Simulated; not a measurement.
The calculation used DFT PBE, scalar-relativistic, plane waves, PAW. Settings: cutoff 420 eV, Γ-centred meshes spaced at most about 0.3 Å⁻¹, and about 0.25 Å⁻¹ or finer for metals (2π included), Gaussian smearing. No spin polarisation.

Each guess is relaxed in cell and atoms at zero pressure, on a coarse mesh first where it starts far from rest and then on a converged one. The steps can't lower the symmetry of the start, but it can rise. Energies are static (0 K, no zero-point motion).

Two unrelaxed guesses for Sr3Ta2O:

A.

Space group P-6m2 (No. 187). a = 4.300 Å, b = 4.300 Å, c = 9.033 Å, α = 90.00°, β = 90.00°, γ = 120.00°
```json
{"atom": "Sr", "site": "1b", "symmetry": "-6m2", "x": "0.0000", "y": "0.0000", "z": "0.5000"}
{"atom": "Sr", "site": "1c", "symmetry": "-6m2", "x": "0.3333", "y": "0.6667", "z": "0.0000"}
{"atom": "Sr", "site": "1d", "symmetry": "-6m2", "x": "0.3333", "y": "0.6667", "z": "0.5000"}
{"atom": "Ta", "site": "2i", "symmetry": "3m.", "x": "0.6667", "y": "0.3333", "z": "0.2479"}
{"atom": "O", "site": "1a", "symmetry": "-6m2", "x": "0.0000", "y": "0.0000", "z": "0.0000"}
```

B.

Space group Cmmm (No. 65). a = 5.592 Å, b = 9.992 Å, c = 4.627 Å, α = 90.00°, β = 90.00°, γ = 90.00°
```csv
atom,site,symmetry,x,y,z
Sr,4i,m2m,0.5000,0.3231,0.0000
Sr,2d,mmm,0.0000,0.0000,0.5000
Ta,4f,..2/m,0.2500,0.2500,0.5000
O,2b,mmm,0.5000,0.0000,0.0000
```

Question: Where do they end, and which end is lower?

Answer: B ends lower, by 0.35 eV/atom. A: P-6m2 at 24.1 Å³/atom → P-6m2 at 26.6 Å³/atom; B: Cmmm at 21.5 Å³/atom → Cmmm at 33.7 Å³/atom. Counting Sr or Ta atoms around O (for each partner element, those within 1.25 times its shortest distance or 1.15 times the sum of covalent radii, where it is the nearest in units of that sum or under 1.3), the end of A has O 5 and the end of B has O 4. End of A. Conventional cell: a = 5.622 Å, c = 5.840 Å. Around Sr on its first site lie 2 O at 2.92 Å, 3 Sr at 3.25 Å and 6 Ta at 3.46 Å; around Ta lie 1 Ta at 2.40 Å, 1 Ta at 3.44 Å, 6 Sr at 3.46 Å, 3 Sr at 3.67 Å and 3 O at 3.67 Å; O is surrounded by 2 Sr at 2.92 Å, 3 Sr at 3.25 Å and 6 Ta at 3.67 Å; 2 more sites not described. End of B. Conventional cell: a = 4.558 Å, b = 13.562 Å, c = 6.533 Å. Sr on a site of symmetry m2m is surrounded by 2 O at 2.86 Å, 1 Sr at 3.44 Å, 2 Sr at 3.69 Å, 4 Ta at 3.84 Å and 2 Sr at 4.04 Å; around Ta lie 2 Ta at 2.28 Å, 2 Sr at 3.58 Å and 4 Sr at 3.84 Å; O has 4 Sr at 2.86 Å and 4 Sr at 3.98 Å; 1 more site not described.

Ends held by symmetry can be saddle points. Neither end is the lowest form computed: that has space group P4mm (No. 99) and lies 0.34 eV/atom below the better end. Even the lowest of the cells shown lies +0.50 eV/atom against the elements. These runs have no spin–orbit coupling, which can matter for Ta. Some candidate types were left out of the draw beforehand, so a known form may be missing.
